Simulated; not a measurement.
# WO2: the cost of one run

Computed with an electronic-structure code (DFT, PBE, plane-wave PAW, default files, scalar-relativistic, frozen cores, unless a step's input says otherwise).

1 further run of the same task is left out (it didn't finish).

### Step 1. The structure to begin with

Symmetry: P2_1/c, No. 14, monoclinic system. The conventional cell has a = 5.563 Å, b = 4.899 Å, c = 5.664 Å, α = 90.00°, β = 120.44°, γ = 90.00°. Around W (site symmetry 1) lie 6 O at 1.97 to 2.08 Å. O (site symmetry 1) has 3 W at 1.97 to 2.02 Å as nearest neighbours. O (site symmetry 1) is surrounded by 3 W at 1.99 to 2.08 Å.

Coordinates:

```xyz
12
Lattice="5.5769 0.0000 0.0000 0.0000 4.8986 0.0000 -2.8900 0.0000 4.8717" Properties=species:S:1:pos:R:3 pbc="T T T"
W     1.2452    4.8555    0.0716
W     2.8867    2.4062    2.3642
W     1.4416    0.0431    4.8000
W    -0.1998    2.4924    2.5074
O    -0.0431    1.0836    1.1424
O     4.1749    3.5329    1.2934
O     2.7299    3.8150    3.7293
O    -1.4881    1.3657    3.5782
O     1.3129    3.4197    1.4542
O     2.8190    0.9704    0.9816
O     1.3740    1.4789    3.4175
O    -0.1322    3.9282    3.8900
```

The earlier run gave: no gap over 0.1 eV on the mesh, largest force 0.331 eV/Å, pressure 6.1 GPa.

The printed gradients, by site:

| site | atoms | first shell | V_zz (10²¹ V/m²) | η | C_Q (MHz) |
| --- | --- | --- | --- | --- | --- |
| W | 1, 2, 3, 4 | 6 O at 1.97–2.08 Å | 5.99 | 0.77 | – |
| O5 | 5, 6, 7, 8 | 3 W at 1.97–2.02 Å; also 1 W at 3.20 Å | 3.50 | 0.60 | -2.17 (¹⁷O) |
| O9 | 9, 10, 11, 12 | 3 W at 1.99–2.08 Å; also 1 W at 3.34 Å | -2.87 | 0.71 | 1.78 (¹⁷O) |

Conventions: |V_zz| ≥ |V_yy| ≥ |V_xx|, η = (V_xx − V_yy)/V_zz, C_Q = eQV_zz/h. Nuclear quadrupole moments: year-2017 set (Pyykkö). A dash under C_Q marks elements without a common quadrupolar isotope.

### Step 2. Z stretched by -3 %, ions relaxed

input.yaml reads:

```yaml
crystal:
  lattice:
    - [5.5769, 0.0, 0.0]
    - [0.0, 4.8986, 0.0]
    - [-2.8900489352, 0.0, 4.7255075475]
  atoms:
    - { symbol: W, position: [0.2304166323, 0.9933541957, 0.0144174713], spin: 2.0 }
    - { symbol: W, position: [0.7695833677, 0.4933541957, 0.4855825287], spin: 2.0 }
    - { symbol: W, position: [0.7695833677, 0.0066458043, 0.9855825287], spin: 2.0 }
    - { symbol: W, position: [0.2304166323, 0.5066458043, 0.5144174713], spin: 2.0 }
    - { symbol: O, position: [0.1134803462, 0.219991887, 0.2350890137] }
    - { symbol: O, position: [0.8865196538, 0.719991887, 0.2649109863] }
    - { symbol: O, position: [0.8865196538, 0.780008113, 0.7649109863] }
    - { symbol: O, position: [0.1134803462, 0.280008113, 0.7350890137] }
    - { symbol: O, position: [0.3906272388, 0.6983194248, 0.2974873927] }
    - { symbol: O, position: [0.6093727612, 0.1983194248, 0.2025126073] }
    - { symbol: O, position: [0.6093727612, 0.3016805752, 0.7025126073] }
    - { symbol: O, position: [0.3906272388, 0.8016805752, 0.7974873927] }
magnetization:
  spin_polarized: true
kpoints:
  mp_grid: { grid: [8, 8, 8] }
scf:
  occupations: { method: fermi_dirac, width: 0.05 }
hamiltonian:
  xc: pbe
  pseudopotentials: { kind: paw, frozen_core: stored }
output:
  forces: true
  stress: true
  populations: true
  efg: { quadrupole_moments_barn: { O: -0.02558 } }
relax:
  f_tol: 0.02
  max_steps: 60
```

Started as:

```bash
> dft run input.yaml --threads 4 --pin off --max-ram 8192MiB --backend cpu --events-out ev --progress --plain --runs-dir out
```

Q: Estimate wall time and peak memory on 4 threads of Intel Xeon 6975P-C (Granite Rapids), shared host.

About 2.3 min, with a peak of 2.5 GiB.
